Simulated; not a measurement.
**What a trial cell of RbIn relaxes into**

Computed with DFT r2SCAN, scalar-relativistic, plane waves, PAW. Cutoff 500 eV, Γ-centred k mesh, Gaussian smearing, no spin polarisation in the final step.

The start puts RbIn on the litharge structure type (P4/nmm, No. 129), with Rb in place of Pb, In in place of O, at a guessed volume.

```yaml
crystal:
  lattice:
    - [4.75659, 0.00000, 0.00000]
    - [0.00000, 4.75659, 0.00000]
    - [0.00000, 0.00000, 6.01036]
  atoms:
    - { symbol: Rb, position: [0.00000, 0.50000, 0.23510] }
    - { symbol: Rb, position: [0.50000, 0.00000, 0.76490] }
    - { symbol: In, position: [0.00000, 0.00000, 0.00000] }
    - { symbol: In, position: [0.50000, 0.50000, 0.00000] }
```

Cell and atoms relax at zero pressure; the relaxation can't lower the symmetry of the start. After a coarse first stage the cell is made exact in the group found at 0.06 Å.

Energies over the elements count from the elements' standard structures at the same level, with no empirical corrections.

Which crystal results?

It ends in P4/mmm (No. 123). The result has the CuAu (L1_0) structure. Conventional cell: a = 3.581 Å, c = 6.091 Å. Rb has 4 Rb at 3.58 Å and 8 In at 3.96 Å; In is coordinated by 4 In at 3.58 Å and 8 Rb at 3.96 Å.

Space group P4/mmm (No. 123). a = 3.581 Å, b = 3.581 Å, c = 6.091 Å, α = 90.00°, β = 90.00°, γ = 90.00°
```
atom site symmetry x y z
  Rb    1d     4/mmm  0.5000  0.5000  0.5000
  In    1a     4/mmm  0.0000  0.0000  0.0000
```

What are its volume, energy, density and gap?

The volume per atom is 39.05 Å³. The density is 4.26 g/cm³ and the energy over the elements is 0.10 eV/atom. The gap on the 16×16×10 mesh is 0 eV (a metal).

The final run used a 16×16×10 mesh on its 2-atom cell and 0.10 eV smearing. The k mesh leaves about 4 meV/atom of noise in metals. A structure relaxed within its symmetry needn't be a true minimum.

Cost: 3 runs of about 3.3 core-minutes in all, on Intel Xeon 6975P-C (Granite Rapids) (shared hosts).